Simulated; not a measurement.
A relaxed cell of Al5VN6 is given with its symmetry left out. The cell was found from a structure generator's guess, not taken from experiment.

Method: DFT PBE, scalar-relativistic, plane waves, PAW. Cutoff 420 eV, Γ-centred mesh, Gaussian smearing, no spin polarisation.

```
Al V N
1.0
     2.82365    0.00000    0.00000
    -1.41182    2.44535    0.00000
     0.00000    0.00000   15.51289
Al V N
5 1 6
Cartesian
  1.4118 0.8151 12.9360
  1.4118 0.8151 0.0000
  1.4118 0.8151 2.5769
  1.4118 0.8151 5.1586
  1.4118 0.8151 10.3543
  1.4118 0.8151 7.7564
  0.0000 1.6302 14.2200
  0.0000 1.6302 1.2929
  0.0000 1.6302 3.8791
  0.0000 1.6302 6.4499
  0.0000 1.6302 9.0630
  0.0000 1.6302 11.6338
```

Energies over the elements count from the elements' standard structures at the same level (N₂ as a molecule), with no fitted energy shifts.

Task: Find its symmetry and describe it.

Result: P-6m2 (No. 187), with Al and V ordered on tungsten carbide sites. Conventional cell: a = 2.824 Å, c = 15.513 Å. Around Al on a site of symmetry 3m lie 6 N at 2.08–2.09 Å; Al on a site of symmetry -6m2 is surrounded by 6 N at 2.08 Å; V is surrounded by 6 N at 2.09 Å and 2 Al at 2.60 Å; around N on its first site lie 6 Al at 2.08 Å; 3 more sites not described.

Task: How far does it lie from the elements in energy?

Result: −0.65 eV/atom.

Task: Is it a metal?

Result: There is no gap on the 18×18×4 mesh, but valence and conduction bands overlap by only 0.16 eV, so at this level it is a semimetal.

The last run used an 18×18×4 mesh (in the run's order of axes) for its 12-atom cell and Gaussian smearing of 0.10 eV. The zero gap may come from the functional, which often closes small gaps, or the cell may be a true semimetal. Trial moments died out on the coarse mesh, so the last step has no spin; another magnetic start might hold. Symmetry constrained the relaxation, so the result can be a saddle point. Another cell of Al5VN6 relaxed alike, in P-3m1, lies 0.48 eV/atom lower, so this cell isn't the stable form at this level.

Wall-clock times with 12 atoms in the input, where recorded: PBE single point, 12 s; PBE cell relaxation (4 runs), 63 to 97 s each. They ran on one thread of Intel Xeon Platinum 8488C (Sapphire Rapids). Launch command: `dft run input.yaml --threads 1 --pin off --max-ram 2560MiB --backend cpu --events-out ev --progress --plain --runs-dir out`. This isn't a like-for-like benchmark. The hosts were shared, and the program was a development build.
